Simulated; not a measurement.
**Hf and Al on the sites of rock salt: ordering energies of Hf3AlN4**

Level of theory: DFT PBE, scalar-relativistic, plane waves, PAW. Settings: cutoff 420 eV, Γ-centred meshes spaced at most about 0.3 Å⁻¹, and about 0.25 Å⁻¹ or finer for metals (2π included), Gaussian smearing. No spin polarisation.

All energies are static (0 K, no zero-point motion). Each row is a relaxed arrangement of Hf and Al on shared sites of the rock salt type. The column n gives the unlike atoms among the 12 nearest shared sites, averaged over those sites; energies count from the lowest row.

| row | space group | source | atoms | n (of 12) | V (Å³/atom) | gap on mesh (eV) | ΔE (meV/atom) |
| --- | --- | --- | --- | --- | --- | --- | --- |
| 1 | P4/mmm (No. 123) | invented | 8 | 4.00 | 11.15 | 0 | 0 |
| 2 | Cmmm (No. 65) | invented | 8 | 5.00 | 11.06 | 0 | ? |
| 3 | Pm-3m (No. 221) | invented | 8 | 6.00 | 11.38 | 0 | 84 |

The cell of row 2:

```cif
data_structure
_symmetry_space_group_name_H-M 'Cmmm'
_symmetry_Int_Tables_number 65
_cell_length_a 6.3565
_cell_length_b 8.9288
_cell_length_c 3.1185
_cell_angle_alpha 90.000
_cell_angle_beta 90.000
_cell_angle_gamma 90.000
_cell_volume 176.99
loop_
_atom_site_label
_atom_site_type_symbol
_atom_site_symmetry_multiplicity
_atom_site_Wyckoff_symbol
_atom_site_fract_x
_atom_site_fract_y
_atom_site_fract_z
_atom_site_occupancy
Hf1 Hf 2 a 0.00000 0.00000 0.00000 1
Hf2 Hf 4 f 0.25000 0.25000 0.50000 1
Al1 Al 2 b 0.50000 0.00000 0.00000 1
N1 N 4 i 0.50000 0.76293 0.00000 1
N2 N 4 h 0.72506 0.00000 0.50000 1
```

Problem. Take rows 1 and 3 to fix a model with nearest pairs alone, and estimate the missing value.

Solution. The slope is (84 − 0)/(6.00 − 4.00) = 42 meV/atom for each unlike neighbour. At n = 5.00 that gives 0 + (42) × (5.00 − 4.00) = 42 meV/atom. The computed value is 29 meV/atom, so the model is off by +13. Nearest pairs aren't enough here: farther pairs and the strain of relaxing around atoms of unlike size count too.

For metals, differences of a few meV/atom aren't resolved. These runs have no spin–orbit coupling, which can matter for Hf. Only small cells were tried; in real samples the shared sites are often disordered. Some types were kept out of the candidates beforehand, so the set may lack a known form.

Timing: 4 of the runs behind this (PBE cell relaxation; inputs of 8 atoms) took 56 s to 4.4 min of wall time each, on one thread of Intel Xeon Platinum 8259CL (Skylake/Cascade Lake). Launch command: `dft run input.yaml --threads 1 --pin off --max-ram 2560MiB --backend cpu --events-out ev --progress --plain --runs-dir out`. The hosts were shared with other jobs. The program was a development build.
